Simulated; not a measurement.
BeI2 built on the CdCl2 prototype, relaxed with r2SCAN+rVV10, was run in a plane-wave code under altered settings. All numbers are computed, without spin polarisation but where a row says otherwise.

```xyz
3
Lattice="1.9170 1.1068 6.6756 -1.9170 1.1068 6.6756 0.0000 -2.2135 6.6756" Properties=species:S:1:pos:R:3 pbc="T T T"
Be    0.0000    0.0000    0.0000
I     0.0000    0.0000    5.1609
I     0.0000    0.0000   14.8658
```

The base run's other keys:
```yaml
kpoints:
  mp_grid: { grid: [4, 4, 4] }
hamiltonian:
  xc: hse06
scf:
  occupations: { method: fixed }
  n_extra_bands: 4
```

It takes 16 iterations with 1673 plane waves at 420 eV and 13 k points, and leaves a mean stress of +0.27 GPa. The gap over this mesh is 3.084 eV. It ran on 4 threads of Arm Neoverse N1, with other jobs on the host.

Outcomes, with energy and stress as changes against the base:
```csv
setting,outcome,ΔF (meV/atom),Δ mean stress (GPa),gap on the mesh (eV),iterations,wall time
"PBE hybrid, exx coeff 0.4, omega 0.1 1/Å",converged,–,-0.6,4.113,20,27 s
"PBE hybrid, exx coeff 1.0, omega 0.3 1/Å",converged,–,-1.9,4.951,27,33 s
"PBE hybrid, exx coeff 0.05, omega 0.5 1/Å",converged,–,+0.7,2.341,11,22 s
scf.exx.ecutfock_ratio: 1,converged,+37,0.0,3.084,18,23 s
"PBE hybrid, exx coeff 1.5, omega 0.1 1/Å",refused,–,–,–,–,0.04 s
scf.mixing.preconditioner: none,converged,0.0,0.0,3.084,18,27 s
```
A dash marks a value that wasn't obtained or can't be compared. Stress is positive in compression. The base took 27 s.

- PBE hybrid, exx coeff 0.4, omega 0.1 1/Å. That is 40 % exact exchange, screened with ω = 0.1 1/Å, against HSE06's 25 % screened at 0.208 1/Å. The mean stress moves by -0.6 GPa and the gap on the mesh by +1.030 eV (to 4.113). Totals of different functionals aren't comparable. The program warns that on this mesh the truncation of the exchange isn't bounded, so part of the change can be an error of the mesh.
- PBE hybrid, exx coeff 1.0, omega 0.3 1/Å. That is 100 % exact exchange, screened with ω = 0.3 1/Å, against HSE06's 25 % screened at 0.208 1/Å. The mean stress moves by -1.9 GPa and the gap on the mesh by +1.867 eV (to 4.951). Totals of different functionals aren't comparable.
- PBE hybrid, exx coeff 0.05, omega 0.5 1/Å. That is 5 % exact exchange, screened with ω = 0.5 1/Å, against HSE06's 25 % screened at 0.208 1/Å. The mean stress moves by +0.7 GPa and the gap on the mesh by -0.743 eV (to 2.341). Totals of different functionals aren't comparable.
- scf.exx.ecutfock_ratio: 1. The free energy moves by +37 meV an atom, the mean stress by 0.0 GPa and the gap on the mesh by +0.001 eV (to 3.084). The result is sensitive to this setting.
- PBE hybrid, exx coeff 1.5, omega 0.1 1/Å. It is rejected at once. Error: invalid value for `hamiltonian.xc.exx.coeff`: must be finite and in (0, 1]; got 1.5

Within 1 meV an atom, 0.1 GPa and 0.005 eV of the base stay: scf.mixing.preconditioner: none.

No spin-orbit coupling is included; it can move band edges with weight on the heavy atoms by tenths of an eV.

The program warns that its thresholds are loose for a hybrid's stress.
